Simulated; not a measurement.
A trial cell of Si₂Sn, before relaxation:

```cif
data_structure
_symmetry_space_group_name_H-M 'P-3m1'
_symmetry_Int_Tables_number 164
_cell_length_a 4.0900
_cell_length_b 4.0900
_cell_length_c 10.0200
_cell_angle_alpha 90.000
_cell_angle_beta 90.000
_cell_angle_gamma 120.000
_cell_volume 145.16
loop_
_atom_site_label
_atom_site_type_symbol
_atom_site_symmetry_multiplicity
_atom_site_Wyckoff_symbol
_atom_site_fract_x
_atom_site_fract_y
_atom_site_fract_z
_atom_site_occupancy
Si1 Si 2 d 0.66667 0.33333 0.20830 1
Si2 Si 2 c 0.00000 0.00000 0.12500 1
Sn1 Sn 2 d 0.33333 0.66667 0.54170 1
```

Method: DFT PBE, scalar-relativistic, plane waves, PAW. Cutoff 420 eV, Gaussian smearing, Γ-centred meshes. Cell and atoms relax first on a coarse mesh, the cell is then made exact in the group found at 0.06 to 0.08 Å, and last on a converged mesh; the steps can't lower the symmetry of their start. No spin polarisation.

A guess keeps its type if space group and coordination stay and the shape of the cell changes little (axis ratios within about 15 %, angles within 6°); the volume may change.

Question: Does this structure survive the relaxation?

Answer: It keeps its type. The symmetry stays P-3m1 (No. 164). The volume per atom grows by 2.0 %, from 24.2 to 24.7 Å³. The shortest distance goes from 2.50 Å (Si–Sn, Si–Si and Sn–Sn) to 2.37 Å (Si–Si). The ratio c/a of the conventional cell changes by a factor of 1.07. Counting neighbours within 15 % of an atom's shortest distance, the start has Si 4, Sn 4 and the end Si 4, Sn 4.

The last run used a 12×12×4 mesh (in the run's order of axes) for its 6-atom cell and Gaussian smearing of 0.10 eV. A later test with randomly moved atoms came back to the same energy, though modes that don't fit the test's cell weren't probed. Another cell of the same search, in Imma, lies 74 meV/atom lower, so this cell isn't the stable form at this level.

Run times: 3 of the runs behind this (PBE cell relaxation; inputs of 6 atoms) took 11 s to 2.6 min of wall time each, on one thread of Intel Xeon Platinum 8488C (Sapphire Rapids). Launch command: `dft run input.yaml --threads 1 --pin off --max-ram 2560MiB --backend cpu --events-out ev --progress --plain --runs-dir out`. The hosts were shared with other jobs. The program was a development build.
